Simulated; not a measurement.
This guess for Y₄F₃ is about to be relaxed.

```xyz
14
Lattice="-3.9600 3.9600 3.9600 3.9600 -3.9600 3.9600 3.9600 3.9600 -3.9600" Properties=species:S:1:pos:R:3 pbc="T T T"
Y     1.3226    5.2826   -1.3226
Y     3.3026    0.6574   -0.6574
Y     0.6574   -0.6574    3.3026
Y     5.2826   -1.3226    1.3226
Y    -1.3226    1.3226    5.2826
Y    -0.6574    3.3026    0.6574
Y     2.6374    2.6374    2.6374
Y     0.6574    0.6574    0.6574
F     5.9400    0.9900    0.0000
F     0.9900    0.0000    5.9400
F     0.0000    1.9800    2.9700
F     0.0000    5.9400    0.9900
F     1.9800    2.9700    0.0000
F     2.9700    0.0000    1.9800
```

Computed with an electronic-structure code, DFT PBE, scalar-relativistic, plane waves, PAW. Cutoff 420 eV, Gaussian smearing, Γ-centred meshes. Cell and atoms relax first on a coarse mesh, the cell is then made exact in the group found at 0.06 to 0.08 Å, and last on a converged mesh; the steps can't lower the symmetry of their start. No spin polarisation.

A guess keeps its type if space group and coordination stay and the shape of the cell changes little (axis ratios within about 15 %, angles within 6°); the volume may change.

Problem. Does it keep its structure type, or change into something else?

Solution. It doesn't keep its type. The symmetry stays I-43d (No. 220). The volume per atom grows by 26.3 %, from 17.7 to 22.4 Å³. The shortest distance goes from 2.74 Å (Y–F) to 2.32 Å (Y–F). Counting neighbours within 15 % of an atom's shortest distance, the start has F 8, Y 9 and the end F 4, Y 3. In detail, at the end Y is surrounded by 3 F at 2.32 Å; F has 4 Y at 2.32 Å.

```cif
data_structure
_symmetry_space_group_name_H-M 'P 1'
_symmetry_Int_Tables_number 1
_cell_length_a 7.4142
_cell_length_b 7.4142
_cell_length_c 7.4142
_cell_angle_alpha 109.471
_cell_angle_beta 109.471
_cell_angle_gamma 109.471
_cell_volume 313.74
loop_
_atom_site_label
_atom_site_type_symbol
_atom_site_fract_x
_atom_site_fract_y
_atom_site_fract_z
_atom_site_occupancy
Y1 Y 0.50000 0.00000 0.06491 1
Y2 Y 0.00000 0.56491 0.50000 1
Y3 Y 0.56491 0.50000 0.00000 1
Y4 Y 0.00000 0.06491 0.50000 1
Y5 Y 0.06491 0.50000 0.00000 1
Y6 Y 0.50000 0.00000 0.56491 1
Y7 Y 0.43509 0.43509 0.43509 1
Y8 Y 0.93509 0.93509 0.93509 1
F1 F 0.12500 0.75000 0.87500 1
F2 F 0.75000 0.87500 0.12500 1
F3 F 0.62500 0.37500 0.25000 1
F4 F 0.87500 0.12500 0.75000 1
F5 F 0.37500 0.25000 0.62500 1
F6 F 0.25000 0.62500 0.37500 1
```

The zero of energy is the elements' standard structures at the same level (F₂ as a molecule); no fitted shifts are applied.

Problem. At what energy does it end?

Solution. −2.09 eV/atom.

The last run used a 6×6×6 mesh for its 14-atom cell and Gaussian smearing of 0.10 eV. Symmetry constrained the relaxation, so the result can be a saddle point. Another cell of the same search, in P-42m, lies 89 meV/atom lower, so this cell isn't the stable form at this level.

Wall time of the runs, where recorded: PBE single point (2 runs, 14 atoms), 72 to 90 s each; PBE cell relaxation (3 runs, 7 to 14 atoms), 80 s to 2.5 min each. They ran on one thread of Intel Xeon at 2.7 GHz. Launch command: `dft run input.yaml --threads 1 --pin off --max-ram 2560MiB --backend cpu --events-out ev --progress --plain --runs-dir out`. Each time covers all that its run computed. The hosts were shared, and the program was a development build.
